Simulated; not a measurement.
The calculation used DFT PBE, scalar-relativistic, plane waves, PAW. Several structures of Ti2TeAs2 were relaxed, and the powder pattern of one of them was computed from 10° to 70° in 2θ (λ = 1.5406 Å; lines under 1 % are left out).

Cu Kα1 powder pattern (kinematic, no thermal factors).
```json
{"2θ (°)": "21.15", "relative intensity": "3"}
{"2θ (°)": "26.49", "relative intensity": "53"}
{"2θ (°)": "33.32", "relative intensity": "63"}
{"2θ (°)": "35.53", "relative intensity": "100"}
{"2θ (°)": "37.81", "relative intensity": "87"}
{"2θ (°)": "40.33", "relative intensity": "1"}
{"2θ (°)": "48.90", "relative intensity": "8"}
{"2θ (°)": "52.85", "relative intensity": "63"}
{"2θ (°)": "54.55", "relative intensity": "29"}
{"2θ (°)": "54.82", "relative intensity": "12"}
{"2θ (°)": "56.47", "relative intensity": "2"}
{"2θ (°)": "61.64", "relative intensity": "11"}
{"2θ (°)": "62.27", "relative intensity": "1"}
{"2θ (°)": "65.44", "relative intensity": "16"}
{"2θ (°)": "66.81", "relative intensity": "16"}
{"2θ (°)": "68.52", "relative intensity": "12"}
{"2θ (°)": "68.88", "relative intensity": "18"}
```

Question: Which structure gives it?
A. Space group P4/mmm (No. 123), tetragonal, a = 4.557 Å, c = 5.039 Å. Around Ti lie 4 As at 2.62 Å, 4 Ti at 3.22 Å and 4 Te at 3.40 Å; Te is surrounded by 8 Ti at 3.40 Å and 8 As at 3.44 Å; As has 1 As at 2.43 Å, 1 As at 2.60 Å, 4 Ti at 2.62 Å and 4 Te at 3.44 Å.
B. Space group I4/mmm (No. 139), tetragonal, a = 4.754 Å, c = 8.939 Å. Ti has 4 As at 2.57 Å and 4 Te at 3.26 Å; Te has 2 As at 3.22 Å, 8 Ti at 3.26 Å and 8 As at 3.59 Å; As is surrounded by 1 As at 2.51 Å, 4 Ti at 2.57 Å, 1 Te at 3.22 Å and 4 Te at 3.59 Å.
C. Space group P3m1 (No. 156), trigonal, a = 3.788 Å, c = 8.787 Å. Around Ti on its first site lie 6 As at 2.59–2.60 Å; around Te lie 3 Ti at 2.80 Å, 1 As at 2.85 Å and 1 As at 3.14 Å; As on its first site has 6 Ti at 2.59–2.60 Å, 1 As at 2.80 Å and 1 Te at 3.14 Å; 2 more sites not described.

Answer: B. Its strongest line, at 2θ = 35.53°, has d = λ/(2 sin θ) = 2.525 Å and is the (1 0 3) reflection of the conventional I4/mmm cell with a = 4.754 Å, c = 8.939 Å. The others have their strongest lines at 33.0° (A); 41.3° (C).

The cells needn't be stable.
